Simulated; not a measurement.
## Sr3RuO: from a guess to a relaxed structure

Computed with DFT PBE, scalar-relativistic, plane waves, PAW. Cutoff 420 eV, Gaussian smearing, Γ-centred meshes. Cell and atoms relax first on a coarse mesh, the cell is then made exact in the group found at 0.06 to 0.08 Å, and last on a converged mesh; the steps can't lower the symmetry of their start. Collinear spin, starting moments Ru 1.0 (×2) μB.

The guess for Sr3RuO was proposed by analogy with related compounds (P6_3/mmc, No. 194). Its size is a guess.

Space group P6_3/mmc (No. 194). a = 6.630 Å, b = 6.630 Å, c = 5.670 Å, α = 90.00°, β = 90.00°, γ = 120.00°
```tsv
atom	site	symmetry	x	y	z
Sr	6h	mm2	0.3200	0.1600	0.7500
Ru	2d	-6m2	0.3333	0.6667	0.7500
O	2a	-3m.	0.0000	0.0000	0.5000
```

Energies over the elements count from the elements' standard structures at the same level (O₂ as a molecule), with no fitted energy shifts.

Question: Where does the relaxation end?

Answer: The symmetry stays P6_3/mmc (No. 194). The volume per atom grows by 17.8 %, from 21.6 to 25.4 Å³. The shortest distance goes from 2.32 Å (Sr–O) to 2.50 Å (Sr–O). Conventional cell: a = 7.030 Å, c = 5.942 Å. Around Sr lie 2 O at 2.50 Å, 8 Sr at 3.48–3.59 Å and 4 Ru at 3.51–3.61 Å; around Ru lie 12 Sr at 3.51–3.61 Å; O is surrounded by 6 Sr at 2.50 Å and 2 O at 2.97 Å.

```cif
data_structure
_symmetry_space_group_name_H-M 'P6_3/mmc'
_symmetry_Int_Tables_number 194
_cell_length_a 7.0296
_cell_length_b 7.0296
_cell_length_c 5.9425
_cell_angle_alpha 90.000
_cell_angle_beta 90.000
_cell_angle_gamma 120.000
_cell_volume 254.31
loop_
_atom_site_label
_atom_site_type_symbol
_atom_site_symmetry_multiplicity
_atom_site_Wyckoff_symbol
_atom_site_fract_x
_atom_site_fract_y
_atom_site_fract_z
_atom_site_occupancy
Sr1 Sr 6 h 0.32956 0.16478 0.75000 1
Ru1 Ru 2 d 0.33333 0.66667 0.75000 1
O1 O 2 a 0.00000 0.00000 0.50000 1
```

Question: How does it come out in energy, and is it a metal?

Answer: The energy over the elements is −0.64 eV/atom, the gap on the 6×6×6 mesh of the 10-atom cell is 0 eV (a metal) and the net moment per atom is 0.09 μB. The moment by site is Ru -0.6 (×2) μB.

The last run used collinear spin and Gaussian smearing of 0.10 eV. Another magnetic order may lie lower. Symmetry constrained the relaxation, so the result can be a saddle point. Another cell of the same search, in P4/nmm, lies 136 meV/atom lower, so this cell isn't the stable form at this level. Site moments count only spheres around the atoms; the net moment includes the space between them.

Time and hardware: 3 of the runs behind this (PBE cell relaxation; inputs of 10 atoms) took 1.8 to 5.9 min of wall time each, on one thread of AMD EPYC 7R43 (Zen 3). Launch command: `dft run input.yaml --threads 1 --pin off --max-ram 2560MiB --backend cpu --events-out ev --progress --plain --runs-dir out`. The hosts were shared, so the times are rough. The program was a development build.
